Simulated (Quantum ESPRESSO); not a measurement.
**MgO (Periclase): modes at Γ and the response to a field**

Which modes does MgO (Periclase) have at the zone centre?

Method: DFT PBEsol, scalar-relativistic, plane waves, PseudoDojo norm-conserving pseudopotentials, in Quantum ESPRESSO 7.5.

The database entry behind the starting cell differs from later determinations by our own check (about 0.1 % long), so it need not match the best structure at ambient conditions.

## 1. Starting point

It takes space group Fm-3m (No. 225, cubic). The conventional cell has a = 4.217 Å, b = 4.217 Å, c = 4.217 Å, α = 90.00°, β = 90.00°, γ = 90.00°. Nearest to Mg lie 6 O at 2.11 Å. Nearest to O lie 6 Mg at 2.11 Å. Farther neighbours and most contacts between anions are not listed.

## 2. A probe with smearing

A cheap run with smearing and empty bands tells whether the crystal has a gap, which decides between fixed occupations and smearing later on.

probe.in

```
&control
   calculation = 'scf'
   prefix = 'x'
   outdir = './tmp'
   pseudo_dir = './pseudo'
   tprnfor = .true.
   tstress = .true.
   verbosity = 'high'
/
&system
   ibrav = 0
   nat = 2
   ntyp = 2
   ecutwfc = 92.0
   occupations = 'smearing'
   smearing = 'gaussian'
   degauss = 0.01
/
&electrons
   conv_thr = 1.0d-07
   mixing_beta = 0.7
   electron_maxstep = 100
/
ATOMIC_SPECIES
 Mg     24.3050  Mg.upf
 O      15.9990  O.upf
CELL_PARAMETERS angstrom
    -2.108500000    0.000000000    2.108500000
     0.000000000    2.108500000    2.108500000
    -2.108500000    2.108500000    0.000000000
ATOMIC_POSITIONS crystal
 Mg     0.000000000   0.000000000   0.000000000
 O      0.500000000   0.500000000   0.500000000
K_POINTS automatic
 8 8 8 0 0 0
```

On the command line:

```
OMP_NUM_THREADS=1 mpirun -n 4 pw.x -nk 4 -in probe.in > probe.out
```

The program printed:

```text
[banners, grids, parts of the stress and lines that vanish by symmetry left out]
Program PWSCF v.7.5
     Message from routine setup:
     using ibrav=0 with symmetry is DISCOURAGED, use correct ibrav instead
[...]
kinetic-energy cutoff     =      92.0000  Ry
     charge density cutoff     =     368.0000  Ry
     scf convergence threshold =      1.0E-07
[...]
Exchange-correlation= PBESOL
                           (   1   4  10   8   0   0   0)
[...]
48 Sym. Ops., with inversion, found
[...]
(     0          1          0      )
                  (     0          0          1      )
[...]
(  0.0000000  1.0000000  0.0000000 )
                  ( -0.0000000 -0.0000000  1.0000000 )
[...]
(     1          0         -1      )
                  (     0          0         -1      )
[...]
( -0.0000000 -1.0000000 -0.0000000 )
[...]
(     0          1         -1      )
                  (     0          1          0      )
[...]
( -1.0000000  0.0000000  0.0000000 )
                  (  0.0000000  1.0000000 -0.0000000 )
[...]
number of k points=    29  Gaussian smearing, width (Ry)=  0.0100
[...]
End of self-consistent calculation
[...]
the Fermi energy is    10.5171 ev
!    total energy              =    -151.82421674 Ry
[...]
convergence has been achieved in   7 iterations
[...]
atom    1 type  1   force =     0.00000000    0.00000000    0.00000000
     atom    2 type  2   force =     0.00000000    0.00000000   -0.00000000
[...]
Total force =     0.000000     Total SCF correction =     0.000000
[...]
total   stress  (Ry/bohr**3)                   (kbar)     P=       -3.66
[...]
XML data file, charge density, pseudopotentials, collected wavefunctions

   JOB DONE.
```

The job ended after 3.9 s (4 MPI ranks of Intel Xeon Platinum 8259CL at 2.50GHz (Skylake/Cascade Lake), shared host).

Read from the output:

* volume per atom: 9.374 Å³
* pressure: -0.3660 GPa
* gap on the k-mesh: 4.630 eV

A gap of 4.6 eV opens on this mesh, so the crystal is taken as an insulator; the start stands at -0.37 GPa.

## 3. Relaxing the cell and atoms

The relaxation runs at a cutoff a fifth above that of the response, since stress converges more slowly with the basis than frequencies do. Forces and stress are brought to rest with tight thresholds.

relax.in

```
&control
   calculation = 'vc-relax'
   prefix = 'x'
   outdir = './tmp'
   pseudo_dir = './pseudo'
   tprnfor = .true.
   tstress = .true.
   forc_conv_thr = 2.0d-05
   etot_conv_thr = 1.0d-07
   nstep = 40
/
&system
   ibrav = 0
   nat = 2
   ntyp = 2
   ecutwfc = 110
   occupations = 'fixed'
   nbnd = 10
/
&electrons
   conv_thr = 1.0d-11
   mixing_beta = 0.7
   electron_maxstep = 100
/
&ions
/
&cell
   press_conv_thr = 0.2
/
ATOMIC_SPECIES
 Mg     24.3050  Mg.upf
 O      15.9990  O.upf
CELL_PARAMETERS angstrom
    -2.108500000    0.000000000    2.108500000
     0.000000000    2.108500000    2.108500000
    -2.108500000    2.108500000    0.000000000
ATOMIC_POSITIONS crystal
 Mg     0.000000000   0.000000000   0.000000000
 O      0.500000000   0.500000000   0.500000000
K_POINTS automatic
 10 10 10 0 0 0
```

On the command line:

```
OMP_NUM_THREADS=1 mpirun -n 4 pw.x -nk 4 -in relax.in > relax.out
```

The program printed:

```text
[banners, grids, parts of the stress and lines that vanish by symmetry left out]
[banner, memory and clock lines left out]
Program PWSCF v.7.5

[...]
kinetic-energy cutoff     =     110.0000  Ry
     charge density cutoff     =     440.0000  Ry
     scf convergence threshold =      1.0E-11
[...]
energy convergence thresh.=      1.0E-07
     force convergence thresh. =      2.0E-05
     press convergence thresh. =      2.0E-01
     Exchange-correlation= PBESOL
                           (   1   4  10   8   0   0   0)
[...]
48 Sym. Ops., with inversion, found
[...]
number of k points=    47
[...]
End of self-consistent calculation
[...]
highest occupied, lowest unoccupied level (ev):     7.8929   12.5235
!    total energy              =    -151.82424472 Ry
[...]
convergence has been achieved in   9 iterations
[...]
atom    1 type  1   force =     0.00000000    0.00000000    0.00000000
     atom    2 type  2   force =     0.00000000    0.00000000    0.00000000
     Total force =     0.000000     Total SCF correction =     0.000000
[...]
total   stress  (Ry/bohr**3)                   (kbar)     P=       -3.26
[...]
number of bfgs steps    =   0
[...]
CELL_PARAMETERS (angstrom)
[...]
ATOMIC_POSITIONS (crystal)
Mg              -0.0000000000        0.0000000000       -0.0000000000
O                0.5000000000        0.5000000000        0.5000000000
[...]
New effective cutoffs (rho, wfc):  440.00  110.10
[...]
End of self-consistent calculation
[...]
highest occupied, lowest unoccupied level (ev):     7.9133   12.5599
!    total energy              =    -151.82424753 Ry
[...]
convergence has been achieved in   5 iterations
[...]
atom    1 type  1   force =    -0.00000000    0.00000000   -0.00000000
     atom    2 type  2   force =     0.00000000    0.00000000   -0.00000000
     Total force =     0.000000     Total SCF correction =     0.000000
[...]
total   stress  (Ry/bohr**3)                   (kbar)     P=       -0.66
[...]
number of bfgs steps    =   1
[...]
CELL_PARAMETERS (angstrom)
[...]
ATOMIC_POSITIONS (crystal)
Mg              -0.0000000000        0.0000000000        0.0000000000
O                0.5000000000        0.5000000000        0.5000000000
[...]
New effective cutoffs (rho, wfc):  440.13  110.13
[...]
End of self-consistent calculation
[...]
highest occupied, lowest unoccupied level (ev):     7.9185   12.5693
!    total energy              =    -151.82424765 Ry
[...]
convergence has been achieved in   5 iterations
[...]
atom    1 type  1   force =    -0.00000000    0.00000000    0.00000000
     atom    2 type  2   force =     0.00000000   -0.00000000    0.00000000
     Total force =     0.000000     Total SCF correction =     0.000000
[...]
total   stress  (Ry/bohr**3)                   (kbar)     P=        0.00
[...]
number of bfgs steps    =   2
[...]
small trust_radius: resetting bfgs history
[...]
CELL_PARAMETERS (angstrom)
[...]
ATOMIC_POSITIONS (crystal)
Mg               0.0000000000        0.0000000000        0.0000000000
O                0.5000000000        0.5000000000        0.5000000000
[...]
New effective cutoffs (rho, wfc):  440.13  110.13
[...]
End of self-consistent calculation
[...]
highest occupied, lowest unoccupied level (ev):     7.9185   12.5692
!    total energy              =    -151.82424765 Ry
[...]
convergence has been achieved in   1 iterations
[...]
atom    1 type  1   force =    -0.00000000   -0.00000000    0.00000000
     atom    2 type  2   force =     0.00000000    0.00000000   -0.00000000
     Total force =     0.000000     Total SCF correction =     0.000000
[...]
total   stress  (Ry/bohr**3)                   (kbar)     P=        0.00
[...]
bfgs converged in   4 scf cycles and   3 bfgs steps
[...]
End of BFGS Geometry Optimization
     Final enthalpy           =    -151.8242476481 Ry
     File ./tmp/x.bfgs deleted, as requested
[...]
CELL_PARAMETERS (angstrom)
[...]
ATOMIC_POSITIONS (crystal)
Mg               0.0000000000        0.0000000000        0.0000000000
O                0.5000000000        0.5000000000        0.5000000000
[...]
Final scf calculation at the relaxed structure.
[...]
kinetic-energy cutoff     =     110.0000  Ry
     charge density cutoff     =     440.0000  Ry
     scf convergence threshold =      1.0E-13
[...]
press convergence thresh. =      2.0E-01
     Exchange-correlation= PBESOL
                           (   1   4  10   8   0   0   0)
[...]
48 Sym. Ops., with inversion, found
[...]
number of k points=    47
[...]
End of self-consistent calculation
[...]
highest occupied, lowest unoccupied level (ev):     7.9185   12.5692
!    total energy              =    -151.82424757 Ry
[...]
convergence has been achieved in  14 iterations
[...]
atom    1 type  1   force =     0.00000000    0.00000000    0.00000000
     atom    2 type  2   force =    -0.00000000   -0.00000000    0.00000000
     Total force =     0.000000     Total SCF correction =     0.000000
[...]
total   stress  (Ry/bohr**3)                   (kbar)     P=        0.00
[...]
XML data file, charge density, pseudopotentials, collected wavefunctions
```

The job ended after 22 s (4 MPI ranks; 86 s of CPU time).

Little changed from the start: no atom moved by 0.005 Å and no cell edge by 0.1 %.

The last row of the table of steps is pw.x's closing run on a basis chosen anew for the final cell, so its energy can jump.

Numbers from this step:

| Item | Value |
| --- | --- |
| volume per atom | 9.354 Å³ |
| pressure | 0 GPa |
| gap on the k-mesh | 4.651 eV |

The volume changes by -0.2 % from the cell with which this run began.

## 4. Ground state

Perturbation theory inherits every error of the wavefunctions, so the threshold is set near the limit of the arithmetic. With a gap, occupations are fixed, which also allows the response to an electric field.

scf.in

```
&control
   calculation = 'scf'
   prefix = 'x'
   outdir = './tmp'
   pseudo_dir = './pseudo'
   tprnfor = .true.
   tstress = .true.
/
&system
   ibrav = 0
   nat = 2
   ntyp = 2
   ecutwfc = 92.0
   occupations = 'fixed'
   nbnd = 10
/
&electrons
   conv_thr = 1.0d-12
   mixing_beta = 0.7
   electron_maxstep = 100
/
ATOMIC_SPECIES
 Mg     24.3050  Mg.upf
 O      15.9990  O.upf
CELL_PARAMETERS angstrom
    -2.107035473    0.000000000    2.107035473
     0.000000000    2.107035473    2.107035473
    -2.107035473    2.107035473    0.000000000
ATOMIC_POSITIONS crystal
 Mg     0.000000000   0.000000000   0.000000000
 O      0.500000000   0.500000000   0.500000000
K_POINTS automatic
 12 12 12 0 0 0
```

On the command line:

```
OMP_NUM_THREADS=1 mpirun -n 4 pw.x -nk 4 -in scf.in > scf.out
```

The program printed:

```text
[banners, grids, parts of the stress and lines that vanish by symmetry left out]
[banner, memory and clock lines left out]
Program PWSCF v.7.5

[...]
kinetic-energy cutoff     =      92.0000  Ry
     charge density cutoff     =     368.0000  Ry
     scf convergence threshold =      1.0E-12
[...]
Exchange-correlation= PBESOL
                           (   1   4  10   8   0   0   0)
[...]
48 Sym. Ops., with inversion, found
[...]
number of k points=    72
[...]
End of self-consistent calculation
[...]
highest occupied, lowest unoccupied level (ev):     7.9185   12.5693
!    total energy              =    -151.82422102 Ry
[...]
convergence has been achieved in  12 iterations
[...]
atom    1 type  1   force =    -0.00000000    0.00000000   -0.00000000
     atom    2 type  2   force =     0.00000000    0.00000000   -0.00000000
     Total force =     0.000000     Total SCF correction =     0.000000
[...]
total   stress  (Ry/bohr**3)                   (kbar)     P=       -0.14
[...]
XML data file, charge density, pseudopotentials, collected wavefunctions
```

It took 8.8 s on 4 MPI ranks; 34 s of CPU time.

Numbers from this step:

```
pressure : -0.01400 GPa
```

The cell stands at -0.014 GPa, close enough for phonons.

[end of part 1 of 5]

[Host names and launcher messages were left out of these logs when they were recorded.]

[Logs are printed without paths, hosts, clocks, repeated set-up lines and the standing remarks that a program may print on its own settings, such as how far it seeks lower states.]

[Hosts, paths, dates, database ids (printed as entryN), source tags and the programs' standing remarks are cut or masked in the printed files.]
